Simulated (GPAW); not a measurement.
# CuO (P-6m2) in GPAW: notebook

One crystal, CuO, is run at these levels: LDA; tasks: band structure.

Program: GPAW 26.7.0. These are calculated values, not measurements. Logs are shortened: lines on timing, memory, paths and dates and some standing lists are left out, and cuts for length are marked. The log counts tension as positive stress, the text compression.

### Step 1. The crystal as given

The structure is hexagonal, space group P-6m2 (No. 187). The conventional cell has a = 2.836 Å, b = 2.836 Å, c = 2.768 Å, α = 90.00°, β = 90.00°, γ = 120.00°. Around Cu (site symmetry -6m2) lie 6 O at 2.14 Å. O (site symmetry -6m2) has 6 Cu at 2.14 Å as nearest neighbours.

Measurements of this composition are mostly on another form, of space group No. 15.

### Step 2. Band structure, LDA

run.py reads:

```python
from ase import Atoms
from ase.dft.bandgap import bandgap
from ase.io import write
from ase.units import GPa
from gpaw import GPAW, PW, setup_paths

setup_paths.insert(0, '.')

atoms = Atoms(['Cu', 'O'],
              cell=[[2.8363251093, 0.0, 0.0],
                    [-1.4181625547, 2.4563295981, 0.0],
                    [0.0, 0.0, 2.76811278]],
              scaled_positions=[[0.0, 0.0, 0.0],
                                [0.6666666667, 0.3333333333, 0.5]],
              pbc=True)

calc = GPAW(mode=PW(800),
            xc='LDA',
            kpts={'size': (11, 11, 10), 'gamma': True},
            occupations={'name': 'fermi-dirac', 'width': 0.05},
            setups={'Cu': 'jth', 'O': 'jth'},
            nbands=-11,
            convergence={'density': 1e-05, 'energy': 1e-05},
            maxiter=150,
            txt='gpaw.txt')
atoms.calc = calc
energy = atoms.get_potential_energy()
forces = atoms.get_forces()
stress = atoms.get_stress()
calc.write('gs.gpw')
write('result.traj', atoms)
print(f'Energy: {energy:.6f} eV')
print('Forces (eV/A):')
print(forces.round(4))
print('Stress (GPa):', (stress / GPa).round(3))
print('Fermi level:', round(calc.get_fermi_level(), 4), 'eV')
print(f'Gap: {bandgap(calc)[0]:.4f} eV, direct: {bandgap(calc, direct=True)[0]:.4f} eV')

path = atoms.cell.bandpath('GMKGALHA,LM,KH', npoints=60, eps=1e-4)
bs_calc = calc.fixed_density(kpts=path, symmetry='off', nbands=-18,
                             convergence={'bands': 'CBM+6.0', 'eigenstates': 1e-6}, txt='bands.txt')
bs = bs_calc.band_structure()
bs.write('bs.json')
print(f'Gap on the path: {bandgap(bs_calc)[0]:.4f} eV')
```

Potentials or basis: JTH PAW 2.0, LDA, pw.

Started as:

```console
OMP_NUM_THREADS=1 python run.py
```

gpaw.txt:

```text
__  _  _
 | _ |_)|_||  |
 |__||  | ||/\| - 26.7.0

Input parameters:
  mode=PW(ecut=800.0),
  convergence={'density': 1e-05, 'energy': 1e-05},
  kpts=MonkhorstPack(size=(11, 11, 10), gamma=True),
  maxiter=150,
  nbands=-11,
  occupations=Occupations(name='fermi-dirac', width=0.05),
  setups={'Cu': 'jth', 'O': 'jth'},
  xc=XC(name='LDA')

Diagonalizing LCAO Hamiltonian
Converting LCAO to pw mode

           O

       Cu

Atoms  # Å, Bohr magnetons
|   | symbol |        x |        y |        z |    initial magnetic moments |
|---|--------|----------|----------|----------|-----------------------------|
| 0 |     Cu | 0.000000 | 0.000000 | 0.000000 | ( 0.0000,  0.0000,  0.0000) |
| 1 |      O | 1.418163 | 0.818777 | 1.384056 | ( 0.0000,  0.0000,  0.0000) |

Unit cell  # Å
| periodic |         x |        y |        z |  lengths |     angles |
|----------|-----------|----------|----------|----------|------------|
|      yes |  2.836325 | 0.000000 | 0.000000 | 2.836325 |  90.000000 |
|      yes | -1.418163 | 2.456330 | 0.000000 | 2.836325 |  90.000000 |
|      yes |  0.000000 | 0.000000 | 2.768113 | 2.768113 | 120.000000 |

Number of symmetries: 12
Symmetry operations  # r_c * U_cc + t_c -> r_c
|    | kind |            matrix            |
|----|------|------------------------------|
|  0 |  σ   |  1, 1, 0,  0,-1, 0,  0, 0, 1 |
|  1 |  C2  |  1, 1, 0,  0,-1, 0,  0, 0,-1 |
|  2 |  E   |  1, 0, 0,  0, 1, 0,  0, 0, 1 |
|  3 |  σ   |  1, 0, 0,  0, 1, 0,  0, 0,-1 |
|  4 |  C3  |  0, 1, 0, -1,-1, 0,  0, 0, 1 |
|  5 |  S3  |  0, 1, 0, -1,-1, 0,  0, 0,-1 |
|  6 |  σ   |  0,-1, 0, -1, 0, 0,  0, 0, 1 |
|  7 |  C2  |  0,-1, 0, -1, 0, 0,  0, 0,-1 |
|  8 |  σ   | -1, 0, 0,  1, 1, 0,  0, 0, 1 |
|  9 |  C2  | -1, 0, 0,  1, 1, 0,  0, 0,-1 |
| 10 |  C3  | -1,-1, 0,  1, 0, 0,  0, 0, 1 |
| 11 |  S3  | -1,-1, 0,  1, 0, 0,  0, 0,-1 |

BZ-sampling:
  Number of BZ points: 1210
  Number of IBZ points: 96

  Monkhorst-Pack size: [11, 11, 10]
  Monkhorst-Pack shift: [0.0, 0.0, 0.05]

K-points  # in reciprocal-cell coordinates
|     |                                coordinates |     weight |
|-----|--------------------------------------------|------------|
|   0 | (  0.00000000,   0.00000000,   0.00000000) | 0.00082645 |
|   1 | (  0.00000000,   0.00000000,   0.10000000) | 0.00165289 |
|   2 | (  0.00000000,   0.00000000,   0.20000000) | 0.00165289 |
|   3 | (  0.00000000,   0.00000000,   0.30000000) | 0.00165289 |
|   4 | (  0.00000000,   0.00000000,   0.40000000) | 0.00165289 |
|   5 | (  0.00000000,   0.00000000,   0.50000000) | 0.00082645 |
|   6 | (  0.09090909,   0.00000000,   0.00000000) | 0.00495868 |
|   7 | (  0.09090909,   0.00000000,   0.10000000) | 0.00991736 |
|   8 | (  0.09090909,   0.00000000,   0.20000000) | 0.00991736 |
|   9 | (  0.09090909,   0.00000000,   0.30000000) | 0.00991736 |
| ... |                                            |            |
|  95 | (  0.45454545,   0.45454545,   0.50000000) | 0.00495868 |

Plane wave coefficients: 1021
Cutoff: 800.0 eV

Spin-components: 1 (collinear spins)
Bands:           23
Projectors:      10
Spin-degeneracy: 2
Datatype:        complex128

Parallelization:
  kpt:    1
  domain: 1
  band:   1

Density:
  Valence electrons: 25.0
  Components: 1
  Grid points: [20 20 20]
  Charge: 0.0  # |e|

Potential:
  Grid points: [20 20 20]

species:
  Cu:
    name:    Copper
    Z:       29.0
    valence: 19
    core:    10
    charge:  0.0  # [|e|]
    compensation charges:
      type: sinc
      rc: 0.96  # [Å]
      lmax: 2
    cutoffs:
      filter: 1.06  # [Å]
      core: 0.72  # [Å]
    projectors
    | kind |    occ | energy [eV] | rcut [Å] |
    |------|--------|-------------|----------|
    |   3s |  2.000 |    -114.151 |    1.006 |
    |   4s |  1.000 |      -4.858 |    1.006 |
    |   3p |  6.000 |     -72.032 |    0.956 |
    |    p |        |      40.817 |    0.956 |
    |   3d | 10.000 |      -5.325 |    1.059 |
    |    d |        |      20.409 |    1.059 |

    Using partial waves for Cu as LCAO basis

  O:
    name:    Oxygen
    Z:       8.0
    valence: 6
    core:    2
    charge:  0.0  # [|e|]
    compensation charges:
      type: sinc
      rc: 0.64  # [Å]
      lmax: 2
    cutoffs:
      filter: 0.75  # [Å]
      core: 0.85  # [Å]
    projectors
    | kind |    occ | energy [eV] | rcut [Å] |
    |------|--------|-------------|----------|
    |   2s |  2.000 |     -23.754 |    0.749 |
    |    s |        |      27.211 |    0.749 |
    |   2p |  4.000 |      -9.198 |    0.749 |
    |    p |        |      27.211 |    0.749 |

    Using partial waves for O as LCAO basis

Reference energy: -46988.344980  # eV

eigensolver:
  PPCG
  Converge bands: occupied
  niter=2

density mixing:
  MSR1-Mixer
  Pratt-step length: 0.05
  Maximum mixing coefficient: 0.75
  Old densities: 10
  SVD Regularization: 0.005
  Good broyden scale: 1.0
  Trust region scale: 1.0
  Backstep threshold: 4.0
  History deletion threshold: 6.0
  Fourier metric: weight=20.0, sigma=0.015

occupation numbers:
  Fermi-Dirac:
    width: 0.0500  # eV

poisson solver:
  ecut: 6400.0  # eV

xc functional:
  name: None

convergence criteria:
[... 6 lines left out ...]
|iter     | |      energy | eigst |  dens |
|---------|-|-------------|-------|-------|
|iter:   1| |  -13.754009 | -0.18 |       |
|iter:   2| |  -12.543552 | -2.37 | -1.07 |
|iter:   3| |  -10.981419 | -1.72 | -1.16 |
|iter:   4| |  -10.935466 | -3.36 | -1.77 |
|iter:   5| |  -10.914964 | -3.23 | -1.92 |
|iter:   6| |  -10.903000 | -3.81 | -2.19 |
|iter:   7| |  -10.902716 | -5.32 | -2.89 |
|iter:   8| |  -10.902704 | -7.09 | -3.55 |
|iter:   9| |  -10.902704c| -8.58c| -4.32 |
|iter:  10| |  -10.902704c| -8.84c| -4.63 |
|iter:  11| |  -10.902703c| -9.01c| -5.53c|

Converged in 11 steps
Energy contributions relative to reference atoms: (reference = -46988.344980)

Energy contributions:
  Kinetic:           6.483880
  Coulomb:          -8.773566
  Zero:             -0.004802
  External:          0.000000
  Xc:               -8.596310
  Entropy:          -0.023813
  Spinorbit:         0.000000
  ----------------------------
  Free energy:     -10.914610
  Extrapolated:    -10.902703

dipole moment: (-4.013042, -8.091977, -8.797587)  # |e|*Ang

Fermi level: 5.273
Eigenvalues  # (at kpt = [0.000, 0.000, 0.000])
| band index |      eig [eV] | occ [0-2] |
|------------|---------------|-----------|
|          0 |      -105.984 |     2.000 |
|        ... |               |           |
|          5 |         1.684 |     2.000 |
|          6 |         1.684 |     2.000 |
|          7 |         2.061 |     2.000 |
|          8 |         2.643 |     2.000 |
|          9 |         3.501 |     2.000 |
|         10 |         3.501 |     2.000 |
[... 8 lines left out ...]
|         19 |        31.381 |     0.000 |
|         20 |        31.381 |     0.000 |
|        ... |               |           |
|         22 |        37.010 |     0.000 |

No gap
No difference between direct/indirect transitions

Forces  # eV/Ang
|        x |       y |       z |
|----------|---------|---------|
| -0.00000 | 0.00000 | 0.00000 |  # Cu   0
| -0.00000 | 0.00000 | 0.00000 |  # O    1

Stress tensor  # eV/Ang^3
|        x |        y |        z |
|----------|----------|----------|
| 0.078054 | 0.000000 | 0.000000 |
| 0.000000 | 0.078054 | 0.000000 |
| 0.000000 | 0.000000 | 0.159623 |

# Writing to gs.gpw (mode='')
```

Wall time 77 s (1 thread of Intel Xeon Platinum 8259CL at 2.50GHz (Skylake/Cascade Lake), shared host); peak memory 0.25 GiB.

What came out:

| Item | Value |
| --- | --- |
| Free energy | -10.9146 eV |
| Pressure | -16.9 GPa |
| Band gap along the path | none (metal or under the smearing width) |

Stress tensor (GPa, compression positive):
```
-12.51   0.00   0.00
  0.00 -12.51   0.00
  0.00   0.00 -25.57
```

Levels at the corners of the path, in eV from the Fermi level:
```
point  band 8  band 9  band 10  band 11  band 12  band 13  band 14
    Γ   -3.21   -2.63    -1.77    -1.77    -0.12    -0.12     1.06
    M   -2.95   -2.87    -1.89    -1.26    -1.20     0.28     5.85
    K   -3.96   -2.13    -1.92    -1.65    -1.62     0.55     8.75
    Γ   -3.21   -2.63    -1.77    -1.77    -0.12    -0.12     1.06
    A   -3.22   -2.22    -2.22    -1.49    -0.18    -0.18     7.04
    L   -4.28   -1.90    -1.41    -1.33    -1.18     0.56     4.94
    H   -4.24   -2.14    -1.63    -1.46    -0.47     0.50     6.01
    A   -3.22   -2.22    -2.22    -1.49    -0.18    -0.18     7.04
    L   -4.28   -1.90    -1.41    -1.33    -1.18     0.56     4.94
    M   -2.95   -2.87    -1.89    -1.26    -1.20     0.28     5.85
    K   -3.96   -2.13    -1.92    -1.65    -1.62     0.55     8.75
    H   -4.24   -2.14    -1.63    -1.46    -0.47     0.50     6.01
```

Caveat: the program truncates these outside data sets; an odd number of electrons without spin polarisation forces a metal; a magnetic or distorted state may lie lower; the run has no spin polarisation; semilocal functionals often make such compounds metallic where correlation or magnetic order opens a gap, which also shifts bond lengths.

### Step 3. Band structure, LDA

run.py: that of step 2 with these lines changed.

```diff
@@ -4,5 +4,3 @@
 from ase.units import GPa
-from gpaw import GPAW, PW, setup_paths
-
-setup_paths.insert(0, '.')
+from gpaw import GPAW, PW
 
@@ -16,3 +14,3 @@
 
-calc = GPAW(mode=PW(800),
+calc = GPAW(mode=PW(1600),
             xc='LDA',
@@ -20,3 +18,3 @@
             occupations={'name': 'fermi-dirac', 'width': 0.05},
-            setups={'Cu': 'jth', 'O': 'jth'},
+            setups='hgh',
             nbands=-11,
```

Potentials or basis: HGH pseudopotentials, pw.

Started as:

```console
OMP_NUM_THREADS=1 python run.py
```

gpaw.txt:

```text
__  _  _
 | _ |_)|_||  |
 |__||  | ||/\| - 26.7.0

Input parameters:
  mode=PW(ecut=1600.0),
  convergence={'density': 1e-05, 'energy': 1e-05},
  kpts=MonkhorstPack(size=(11, 11, 10), gamma=True),
  maxiter=150,
  nbands=-11,
  occupations=Occupations(name='fermi-dirac', width=0.05),
  setups={'default': 'hgh'},
  xc=XC(name='LDA')

Diagonalizing LCAO Hamiltonian
Converting LCAO to pw mode

           O

       Cu

Atoms  # Å, Bohr magnetons
|   | symbol |        x |        y |        z |    initial magnetic moments |
|---|--------|----------|----------|----------|-----------------------------|
| 0 |     Cu | 0.000000 | 0.000000 | 0.000000 | ( 0.0000,  0.0000,  0.0000) |
| 1 |      O | 1.418163 | 0.818777 | 1.384056 | ( 0.0000,  0.0000,  0.0000) |

Unit cell  # Å
| periodic |         x |        y |        z |  lengths |     angles |
|----------|-----------|----------|----------|----------|------------|
|      yes |  2.836325 | 0.000000 | 0.000000 | 2.836325 |  90.000000 |
|      yes | -1.418163 | 2.456330 | 0.000000 | 2.836325 |  90.000000 |
|      yes |  0.000000 | 0.000000 | 2.768113 | 2.768113 | 120.000000 |

Number of symmetries: 12
Symmetry operations  # r_c * U_cc + t_c -> r_c
|    | kind |            matrix            |
|----|------|------------------------------|
|  0 |  σ   |  1, 1, 0,  0,-1, 0,  0, 0, 1 |
|  1 |  C2  |  1, 1, 0,  0,-1, 0,  0, 0,-1 |
|  2 |  E   |  1, 0, 0,  0, 1, 0,  0, 0, 1 |
|  3 |  σ   |  1, 0, 0,  0, 1, 0,  0, 0,-1 |
|  4 |  C3  |  0, 1, 0, -1,-1, 0,  0, 0, 1 |
|  5 |  S3  |  0, 1, 0, -1,-1, 0,  0, 0,-1 |
|  6 |  σ   |  0,-1, 0, -1, 0, 0,  0, 0, 1 |
|  7 |  C2  |  0,-1, 0, -1, 0, 0,  0, 0,-1 |
|  8 |  σ   | -1, 0, 0,  1, 1, 0,  0, 0, 1 |
[... 111 lines left out ...]
    width: 0.0500  # eV

poisson solver:
  ecut: 12800.0  # eV

xc functional:
  name: None

convergence criteria:
[... 6 lines left out ...]
|iter     | |      energy | eigst |  dens |
|---------|-|-------------|-------|-------|
|iter:   1| | -451.726060 | +0.74 |       |
|iter:   2| | -451.722939 | -1.43 | -1.13 |
|iter:   3| | -451.668607 | -1.45 | -1.16 |
|iter:   4| | -451.664800 | -2.85 | -1.70 |
|iter:   5| | -451.665264 | -3.62 | -1.96 |
|iter:   6| | -451.665284 | -5.47 | -2.67 |
|iter:   7| | -451.665283c| -6.38 | -3.38 |
|iter:   8| | -451.665283c| -7.70c| -4.62 |
|iter:   9| | -451.665283c| -8.73c| -4.99 |
|iter:  10| | -451.665283c| -9.77c| -6.52c|

Converged in 10 steps
Energy contributions relative to reference atoms: (reference = 0.000000)

Energy contributions:
  Kinetic:         341.566065
  Coulomb:        -652.538217
  Zero:            -46.197861
  External:          0.000000
  Xc:              -94.485328
  Entropy:          -0.019885
  Spinorbit:         0.000000
  ----------------------------
  Free energy:    -451.675225
  Extrapolated:   -451.665283

dipole moment: (-0.071612, -1.596208, -1.384056)  # |e|*Ang

Fermi level: -2.272
Eigenvalues  # (at kpt = [0.000, 0.000, 0.000])
| band index |      eig [eV] | occ [0-2] |
|------------|---------------|-----------|
|          0 |       -19.201 |     2.000 |
|          1 |        -2.386 |     1.815 |
|          2 |        -1.872 |     0.001 |
|          3 |        -1.872 |     0.001 |
|          4 |         2.307 |     0.000 |
|          5 |        13.965 |     0.000 |
|          6 |        18.976 |     0.000 |
|          7 |        18.976 |     0.000 |
|          8 |        20.983 |     0.000 |
|          9 |        23.905 |     0.000 |
|        ... |               |           |
|         13 |        35.523 |     0.000 |

No gap
No difference between direct/indirect transitions

Forces  # eV/Ang
|        x |        y |       z |
|----------|----------|---------|
| -0.00000 |  0.00000 | 0.00000 |  # Cu   0
| -0.00000 | -0.00000 | 0.00000 |  # O    1

Stress tensor  # eV/Ang^3
|        x |        y |        z |
|----------|----------|----------|
| 0.975177 | 0.000000 | 0.000000 |
| 0.000000 | 0.975177 | 0.000000 |
| 0.000000 | 0.000000 | 1.248630 |

# Writing to gs.gpw (mode='')
```

It took 2.8 min on 1 thread of Intel Xeon Platinum 8259CL at 2.50GHz (Skylake/Cascade Lake), shared host; peak memory 0.37 GiB.

What came out:

```
Free energy             : -451.6752 eV
Pressure                : -170.8 GPa
Band gap along the path : none (metal or under the smearing width)
```

Stress tensor (GPa, compression positive):
```
-156.24    0.00    0.00
   0.00 -156.24    0.00
   0.00    0.00 -200.05
```

Levels at the corners of the path, in eV from the Fermi level:
```csv
point,band 1,band 2,band 3,band 4,band 5
Γ,-16.93,-0.11,0.40,0.40,4.58
M,-16.41,-4.48,-0.30,0.40,9.28
K,-16.30,-3.18,-3.00,0.48,11.19
Γ,-16.93,-0.11,0.40,0.40,4.58
A,-16.88,-5.13,0.91,0.91,10.54
L,-15.49,-3.41,-3.18,-0.02,7.87
H,-15.27,-3.18,-2.34,-1.81,9.04
A,-16.88,-5.13,0.91,0.91,10.54
L,-15.49,-3.41,-3.18,-0.02,7.87
M,-16.41,-4.48,-0.30,0.40,9.28
K,-16.30,-3.18,-3.00,0.48,11.19
H,-15.27,-3.18,-2.34,-1.81,9.04
```

Caveat: the pressure on the cell as given is tens of GPa; HGH potentials are hard and often keep d shells in the core, so these values are rough; an odd number of electrons without spin polarisation forces a metal; a magnetic or distorted state may lie lower; the run has no spin polarisation; semilocal functionals often make such compounds metallic where correlation or magnetic order opens a gap, which also shifts bond lengths.
